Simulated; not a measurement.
# rocksalt-structured ThB

Method: PBE, scalar-relativistic; no spin polarisation; PAW, 420 eV, 10×10×10 k-mesh, Gaussian smearing of 0.05 eV; PAW files: the program's generated set soft_2.

```cif
data_structure
_symmetry_space_group_name_H-M 'P 1'
_symmetry_Int_Tables_number 1
_cell_length_a 3.8887
_cell_length_b 3.8887
_cell_length_c 3.8887
_cell_angle_alpha 60.000
_cell_angle_beta 60.000
_cell_angle_gamma 60.000
_cell_volume 41.58
loop_
_atom_site_label
_atom_site_type_symbol
_atom_site_fract_x
_atom_site_fract_y
_atom_site_fract_z
_atom_site_occupancy
Th1 Th 0.50000 0.50000 0.50000 1
B1 B 0.00000 0.00000 0.00000 1
```

The cell came from substitution into a structure type; whether the compound takes it is for experiment to say.

The geometry was relaxed with PBE and stays fixed; the gap of the first row includes a band path, the others are on their meshes. A negative pressure means that the level wants a smaller cell.

```tsv
level	k-mesh	gap (eV)	P (GPa)	f electrons (Löwdin)	rough cost (core-min)
PBE	10×10×10	metal	0.0	0.41	–
PBEsol	10×10×10	metal	-3.2	0.41	0.03
r²SCAN	10×10×10, 500 eV	metal	1.2	0.39	0.07
HSE06	6×6×6	metal	0.0	0.32	0.7
LDA	10×10×10	metal	-5.0	0.41	0.03
```

(1) And under PBE with spin–orbit coupling (10×10×10): gap, pressure?

Answer:

(1) Gap zero (metallic), pressure -1.3 GPa; cost of the order of 11 core-seconds.

**Why the levels differ.**

To first order a pressure P at this geometry moves the equilibrium volume by ΔV/V ≈ P/B0, with B0 = 97 GPa from PBE's equation of state: PBE with spin–orbit coupling −1.27/97.2 = −1.3 %, about 20.5 Å³/atom; r²SCAN 1.16/97.2 = +1.2 %, about 21.0 Å³/atom; PBEsol −3.21/97.2 = −3.3 %, about 20.1 Å³/atom; LDA −5.04/97.2 = −5.2 %, about 19.7 Å³/atom (from 20.79). These are estimates, not relaxations.

The pressures rise from LDA over PBEsol to PBE. The gradient terms favour an uneven density and so weaken the binding; PBEsol's are smaller than PBE's, and LDA has none.

The cell is a metal with an odd number of electrons, and spin polarisation wasn't tried.

The hybrid's mesh is coarser. The hybrid's pressure is less tightly converged. Pressures are a third of the stress tensor's trace; costs are rough, on shared cores (Intel(R) Xeon(R) Platinum 8375C CPU @ 2.90GHz (Ice Lake)).
